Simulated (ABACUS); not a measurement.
The system is NiO.

```
Ni O
1.0
     0.00000    2.06217    2.06217
     2.06217    0.00000    2.06217
     2.06217    2.06217    0.00000
Ni O
1 1
Direct
  0.00000 0.00000 0.00000
  0.75000 0.75000 0.75000
```

The cell was built by a generator and needn't be a form met in nature.

* Program: ABACUS 3.10.1
* Task: single point
* Functional: PBE
* Potentials or basis: PseudoDojo NC SR 0.4.1 PBE standard
* Cutoff: 1333 eV
* Density cutoff: 5333 eV
* Basis: plane waves
* k mesh: 11 × 11 × 11
* Occupations: fermi-dirac, width 0.05 eV
* Spin: collinear spin, ferromagnetic start
* Starting moments: [1.0, 0.0] μB

On this cell: pressure 60.3 GPa; largest force zero by symmetry; net moment 1.22 μB per cell; band gap on the k mesh none (metal or under the smearing width).

The same run follows on a disturbed copy (atoms moved at random, drawn with an rms of 0.05 Å):

```xyz
2
Lattice="0.0000 2.0622 2.0622 2.0622 0.0000 2.0622 2.0622 2.0622 0.0000" Properties=species:S:1:pos:R:3 pbc="T T T"
Ni   -0.0286   -0.0386    0.0156
O     3.1043    3.0431    3.1145
```

Task: What changes?

Result: The energy (extrapolated to zero smearing) moves by +7.3 meV/atom; pressure 60.5 GPa; largest force 0.701 eV/Å; net moment 1.20 μB per cell; band gap on the k mesh none (metal or under the smearing width).

Forces on the atoms (eV/Å):
```
Ni   0.676 -0.178  0.054
O   -0.676  0.178 -0.054
```

Stress tensor (GPa, compression positive):
```
60.21  0.84 -2.14
 0.84 60.58  7.69
-2.14  7.69 60.61
```

Caveats: a cell with one magnetic atom can't hold antiferromagnetic order, which such compounds often take; semilocal functionals often make such compounds metallic where correlation or magnetic order opens a gap, which also shifts bond lengths; the pressure on the cell as given is tens of GPa (some runs); the cell as given lies far from equilibrium (some runs).

Cost: of two timed runs behind this (PBE single point; inputs of 2 atoms), the shorter took 65 s of wall time and the longer 9 min, on 4 MPI ranks of Intel Xeon Platinum 8175M (Skylake/Cascade Lake). Launch command: `OMP_NUM_THREADS=1 mpirun -np 4 abacus > log`. The hosts were shared with other jobs.
